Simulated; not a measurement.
# What a change of settings does to a run on TePd

The cell was built from the zincblende type and relaxed in the same program, and has space group F-43m; it needn't be a known or the stable phase.

First run: DFT, PBE, all-electron LAPW, scalar-relativistic.

Command: `dft run input.yaml --threads 1 --pin off --max-ram 2048MiB --backend cpu --events-out ev --progress --plain --runs-dir out` The run took 57 s on 1 thread of Intel(R) Xeon(R) Platinum 8488C (Sapphire Rapids), on a shared host.

```yaml
crystal:
  lattice:
    - [0.0, 3.0253959577, 3.0253959577]
    - [3.0253959577, 0.0, 3.0253959577]
    - [3.0253959577, 3.0253959577, 0.0]
  atoms:
    - { symbol: Pd, position: [0.0, 0.0, 0.0] }
    - { symbol: Te, position: [0.25, 0.25, 0.25] }
kpoints:
  mp_grid: { grid: [11, 11, 11] }
scf:
  occupations: { method: cold, width: 0.15 }
hamiltonian:
  xc: pbe
  pseudopotentials: { kind: all_electron, lapw: { basis_error: 0.00025 } }
output:
  forces: true
  stress: true
  eigenvalues: true
```

Result: converged; pressure -0.08 GPa; no gap on the k mesh; 8 SCF iterations.

Spin polarisation is left out, and whether a magnetic state lies lower isn't shown here.

No spin–orbit coupling, which matters for the heavy atoms here.

The input is then changed:

```diff
@@ -14,4 +14,5 @@
   xc: pbe
   pseudopotentials: { kind: all_electron, lapw: { basis_error: 0.00025 } }
+  hubbard: { sites: [{ species: Pd, l: d, u_eff: 1.0 }], double_counting: fll }
 output:
   forces: true
```

(1) Predict the outcome of the changed run.

Results:

(1) It converged; pressure -0.17 GPa; no gap on the k mesh; 8 SCF iterations.
